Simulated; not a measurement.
# K started on a Ga site in wurtzite GaN, 96 atoms, charge 0

Level of theory: DFT, PBEsol, PAW, plane waves.

Command:

```sh
dft run in.yaml --threads 8 --pin off --max-ram 118750MiB --runs-dir r --events-out ev --progress --plain --backend cuda --devices 0, --max-vram 170GiB
```

The input less its lattice and atoms (starting moments on atoms near the defect: 2 μB in all):

```yaml
crystal:
  symmetry: { detect: false }
kpoints:
  mp_grid: { grid: [1, 1, 1], shift: [0.25, 0.25, 0.25] }
hamiltonian:
  xc: pbesol
magnetization:
  spin_polarized: true
scf:
  occupations: { method: fermi_dirac, width: 0.01 }
relax:
  f_tol: 0.03
  max_steps: 80
  escape_saddle: false
  adjacent_minimum: "off"
output:
  forces: true
  eigenvalues: true
  populations: true
```

Start:

```
Ga N K
1.0
     9.54824    0.00000    0.00000
     0.00000   11.02535    0.00000
     0.00000    0.00000   10.37124
Ga N K
47 48 1
Direct
  0.16755 0.08227 0.24883
  0.16626 0.08378 0.75166
  0.00488 0.33125 0.24797
  0.00092 0.33409 0.75060
  0.49908 0.08449 0.25012
  0.50111 0.08421 0.74946
  0.33616 0.33344 0.25099
  0.33153 0.33067 0.75018
  0.16555 0.58063 0.25045
  0.16413 0.58324 0.74802
  0.99900 0.83525 0.24924
  0.99907 0.83223 0.74818
  0.83515 0.08208 0.24888
  0.83191 0.08245 0.75160
  0.66734 0.33309 0.24466
  0.66746 0.33475 0.74936
  0.50003 0.58291 0.24946
  0.49832 0.58579 0.75218
  0.33209 0.83431 0.25195
  0.33322 0.83447 0.74874
  0.83257 0.58473 0.25034
  0.83304 0.57975 0.74904
  0.66715 0.82947 0.24752
  0.66552 0.83191 0.75052
  0.99841 0.16303 0.49665
  0.99886 0.16803 0.00009
  0.33107 0.16586 0.50339
  0.33283 0.17041 0.99699
  0.16595 0.41643 0.50128
  0.16663 0.41917 0.99935
  0.99974 0.66684 0.49936
  0.99986 0.66804 0.99824
  0.66745 0.16756 0.49743
  0.66695 0.16675 0.99534
  0.49722 0.41520 0.99693
  0.33493 0.66588 0.49851
  0.33230 0.66640 0.99736
  0.16515 0.91888 0.49799
  0.16566 0.91749 0.00134
  0.83520 0.41675 0.49817
  0.83237 0.41733 0.99674
  0.66622 0.66752 0.50056
  0.66675 0.66563 0.00158
  0.49928 0.91315 0.49759
  0.49962 0.91511 0.99814
  0.83177 0.91433 0.50089
  0.83330 0.91623 0.99907
  0.99835 0.16649 0.18853
  0.99981 0.16659 0.69008
  0.33070 0.16656 0.18589
  0.33831 0.16832 0.68571
  0.16319 0.41369 0.18862
  0.16510 0.41211 0.68980
  0.00019 0.66378 0.18989
  0.99845 0.66813 0.69201
  0.66867 0.16270 0.18774
  0.66662 0.16984 0.68661
  0.49713 0.41693 0.18668
  0.50169 0.41807 0.68878
  0.33214 0.66639 0.18794
  0.33721 0.66596 0.68795
  0.17180 0.91650 0.19026
  0.16563 0.91368 0.68425
  0.83337 0.41615 0.18688
  0.83844 0.41713 0.68925
  0.66852 0.66516 0.18602
  0.66826 0.66784 0.68667
  0.50146 0.91669 0.18827
  0.49898 0.91596 0.69071
  0.83406 0.91378 0.18476
  0.83220 0.91391 0.69026
  0.16421 0.08396 0.43618
  0.16518 0.08420 0.93811
  0.00080 0.33478 0.43885
  0.00470 0.33403 0.93781
  0.50019 0.08553 0.43535
  0.50210 0.08298 0.93695
  0.33229 0.33507 0.44047
  0.33466 0.33426 0.93681
  0.16134 0.58364 0.44055
  0.16773 0.58301 0.93802
  0.99917 0.83155 0.43674
  0.00142 0.83363 0.94005
  0.83145 0.08096 0.43650
  0.83193 0.08682 0.93534
  0.66864 0.33231 0.43695
  0.66862 0.33370 0.93877
  0.49700 0.58122 0.43800
  0.50099 0.58483 0.94036
  0.33213 0.83234 0.43701
  0.33569 0.83303 0.94261
  0.83476 0.58378 0.43876
  0.83396 0.58313 0.93887
  0.66784 0.83657 0.44024
  0.66679 0.83246 0.93577
  0.50189 0.41628 0.49943
```

Steps:

| step | energy less the first (eV) | largest force component (eV/Å) |
| --- | --- | --- |
| start | 0.000 | 6.320 |
| 1 | -3.875 | 3.047 |
| 2 | -5.395 | 0.683 |
| 3 | -5.503 | 0.165 |
| 4 | -5.506 | 0.096 |
| 5 | -5.508 | 0.096 |
| 6 | -5.511 | 0.015 |
| 7 | -5.511 | 0.014 |

End:

```
Ga N K
1.0
     9.54824    0.00000    0.00000
     0.00000   11.02535    0.00000
     0.00000    0.00000   10.37124
Ga N K
47 48 1
Direct
  0.16594 0.08259 0.24969
  0.16570 0.08245 0.74932
  0.00002 0.33354 0.24962
  0.00007 0.33269 0.74907
  0.49996 0.08265 0.24946
  0.49989 0.08302 0.74871
  0.32896 0.33063 0.24492
  0.32996 0.33059 0.75583
  0.16658 0.58313 0.24926
  0.16684 0.58312 0.74927
  0.99999 0.83269 0.24889
  0.99997 0.83199 0.75026
  0.83405 0.08264 0.24972
  0.83428 0.08245 0.74930
  0.67091 0.33075 0.24455
  0.66997 0.33057 0.75586
  0.49998 0.58783 0.24298
  0.49992 0.58630 0.75586
  0.33252 0.83395 0.24939
  0.33321 0.83400 0.74929
  0.83348 0.58315 0.24921
  0.83314 0.58315 0.74920
  0.66745 0.83395 0.24934
  0.66673 0.83400 0.74931
  0.00009 0.16657 0.49846
  0.00003 0.16661 0.99954
  0.32887 0.16190 0.49909
  0.33284 0.16346 0.99970
  0.16461 0.41696 0.50057
  0.16466 0.41719 0.99951
  0.00011 0.66505 0.49937
  0.00004 0.66609 0.99966
  0.67106 0.16150 0.49922
  0.66721 0.16351 0.99960
  0.49987 0.41607 0.99865
  0.33028 0.67298 0.49952
  0.33101 0.66823 0.99938
  0.16303 0.91551 0.50027
  0.16598 0.91636 0.99929
  0.83601 0.41681 0.50056
  0.83537 0.41718 0.99945
  0.66969 0.67298 0.49953
  0.66899 0.66817 0.99938
  0.49993 0.91741 0.49871
  0.50002 0.91622 0.99947
  0.83705 0.91552 0.50028
  0.83404 0.91636 0.99930
  0.00003 0.16698 0.18766
  0.00002 0.16652 0.68689
  0.33330 0.16307 0.18594
  0.33270 0.16595 0.68784
  0.16445 0.41806 0.18563
  0.16732 0.41636 0.68845
  0.00007 0.66627 0.18777
  0.00003 0.66572 0.68727
  0.66675 0.16321 0.18598
  0.66728 0.16596 0.68786
  0.50005 0.41657 0.19182
  0.50005 0.41584 0.72998
  0.33021 0.66825 0.18571
  0.33372 0.66673 0.68782
  0.16584 0.91639 0.18698
  0.16572 0.91575 0.68812
  0.83566 0.41801 0.18567
  0.83285 0.41628 0.68844
  0.66991 0.66823 0.18575
  0.66629 0.66671 0.68786
  0.50003 0.91578 0.18777
  0.50003 0.91642 0.68689
  0.83418 0.91643 0.18704
  0.83431 0.91575 0.68809
  0.16246 0.07868 0.43749
  0.16550 0.08242 0.93704
  0.00027 0.33297 0.43742
  0.99992 0.33271 0.93649
  0.49991 0.08427 0.43805
  0.49995 0.08237 0.93647
  0.29904 0.31574 0.42485
  0.33036 0.33103 0.94406
  0.16781 0.58314 0.43811
  0.16627 0.58329 0.93664
  0.99994 0.82990 0.43709
  0.99991 0.83226 0.93786
  0.83749 0.07883 0.43750
  0.83435 0.08243 0.93702
  0.70218 0.31512 0.42448
  0.66934 0.33116 0.94416
  0.49991 0.62234 0.42261
  0.49988 0.58608 0.94422
  0.33054 0.83874 0.43742
  0.33288 0.83414 0.93699
  0.83218 0.58312 0.43816
  0.83359 0.58327 0.93661
  0.66934 0.83876 0.43741
  0.66695 0.83411 0.93702
  0.50126 0.42117 0.49983
```

Self-consistency was reached.

Time: 12 s of wall time on one NVIDIA GB200 with 8 processor threads, on a host shared with other runs; peak host memory 2.1 GiB.

(1) How much energy did the relaxation gain, and which atom moved most?

The moment started at 2 μB and ended at 2.0 μB; no other spin state is shown. The one k point has no symmetry partners, which can distort the end along one axis.

Results:

(1) 5.51 eV in 7 steps, from a start with small random displacements; atom 88 (N) moved 0.48 Å, the median atom 0.04 Å (drift of the whole cell removed).
